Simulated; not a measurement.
The calculation used DFT PBE, scalar-relativistic, plane waves, PAW. Settings: cutoff 420 eV, Γ-centred meshes spaced at most about 0.3 Å⁻¹, and about 0.25 Å⁻¹ or finer for metals (2π included), Gaussian smearing. Collinear spin in cells that started with moments and kept them past the coarse steps, no spin elsewhere.

All energies are static (0 K, no zero-point motion). All come from trial cells, and lower structures may exist.

**Question.** Order these relaxed structures of TaCo3 by energy, lowest first, with the energy over the lowest of them.
A.

Space group P-6m2 (No. 187). a = 3.662 Å, b = 3.662 Å, c = 4.841 Å, α = 90.00°, β = 90.00°, γ = 120.00°
| atom | site | symmetry | x | y | z |
| --- | --- | --- | --- | --- | --- |
| Ta | 1e | -6m2 | 0.6667 | 0.3333 | 0.0000 |
| Co | 2h | 3m. | 0.3333 | 0.6667 | 0.7371 |
| Co | 1b | -6m2 | 0.0000 | 0.0000 | 0.5000 |

B.

Space group P-4m2 (No. 115). a = 2.563 Å, b = 2.563 Å, c = 8.659 Å, α = 90.00°, β = 90.00°, γ = 90.00°
```json
{"atom": "Ta", "site": "1d", "symmetry": "-4m2", "x": "0.0000", "y": "0.0000", "z": "0.5000"}
{"atom": "Co", "site": "2g", "symmetry": "2mm.", "x": "0.0000", "y": "0.5000", "z": "0.2314"}
{"atom": "Co", "site": "1a", "symmetry": "-4m2", "x": "0.0000", "y": "0.0000", "z": "0.0000"}
```

**Answer.** A (0 meV/atom), B (333 meV/atom). Forms: A P-6m2, moments up to 1.8 μB; B P-4m2, moments up to 1.7 μB. Counting all near atoms (those within 1.25 times the shortest distance at each site; a slash parts the counts of unlike sites): A has Ta 6, Co 6/8; B has Ta 8, Co 8. Even the lowest lies +0.37 eV/atom against the elements.

Spin–orbit coupling, which can matter for Ta, is left out. Another magnetic order may lie lower. Cells relaxed within their symmetry can be saddle points. The part of the Crystallography Open Database at hand lists TaCo3 in space groups No. 166, 221; no cell shown has one of them. Some candidate types were left out of the draw beforehand, so a known form may be missing.

Cost: of two of the runs behind this (PBE cell relaxation; inputs of 4 atoms), the shorter needed 54 s of wall time and the longer 2.9 min, on 4 threads of Arm Neoverse V2. Launch command: `dft run input.yaml --threads 4 --pin off --max-ram 8192MiB --backend cpu --events-out ev --progress --plain --runs-dir out`. The hosts were shared with other jobs. The program was a development build.
